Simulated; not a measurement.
**ThS (PtS type): a single-point run**

Wanted: a converged single-point run for ThS (PtS type), and a check of what comes out. The structure is shown as the input types it.

Program: an electronic-structure code. Level of theory: DFT PBEsol, scalar-relativistic, plane waves, PAW. These are calculated values, not measurements.

**1. The system as given**

The structure is tetragonal, space group P4_2/mmc (No. 131). The conventional cell has a = 4.277 Å, b = 4.277 Å, c = 6.758 Å, α = 90.00°, β = 90.00°, γ = 90.00°. Th (site symmetry mmm) has 4 S at 2.73 Å as nearest neighbours. S (site symmetry -4m2) is surrounded by 4 Th at 2.73 Å.

Coordinates:

```xyz
4
Lattice="4.2772 0.0000 0.0000 0.0000 4.2772 0.0000 0.0000 0.0000 6.7581" Properties=species:S:1:pos:R:3 pbc="T T T"
Th    0.0000    2.1386    0.0000
Th    2.1386    0.0000    3.3790
S     0.0000    0.0000    1.6895
S     0.0000    0.0000    5.0685
```

**2. The run**

input.yaml reads:

```yaml
crystal:
  lattice:
    - [4.2772452871, 0.0, 0.0]
    - [0.0, 4.2772452871, 0.0]
    - [0.0, 0.0, 6.7580578071]
  atoms:
    - { symbol: Th, position: [0.0, 0.5, 0.0] }
    - { symbol: Th, position: [0.5, 0.0, 0.5] }
    - { symbol: S, position: [0.0, 0.0, 0.25] }
    - { symbol: S, position: [0.0, 0.0, 0.75] }
basis:
  ecutwfc: 420
  ecutrho_ratio: 4
kpoints:
  mp_grid: { grid: [1, 1, 1] }
hamiltonian:
  xc: pbesol
scf:
  occupations: { method: gaussian, width: 0.05 }
  max_iter: 50
output:
  forces: true
  stress: true
```

The run is started by

```sh
$ dft run input.yaml --threads 4 --pin off --max-ram 4096MiB --backend cpu --events-out ev --progress --plain --runs-dir out
```

Q: Will this input give a usable result? If not, why, and what should change?

The program finished normally. That alone doesn't make the input a sound one.

In the input, kpoints.mp_grid.grid is [1, 1, 1]. The zone is sampled at a single point, which suits only large cells or molecules.

Run again and compare: set kpoints.mp_grid.grid to [8, 8, 6].

Of two timed runs behind this (inputs of 4 atoms), the shorter took 0.4 s of wall time and the longer 14 s, on 4 threads (processor not recorded). For example: PBEsol single point, 14 s. The program was a development build.
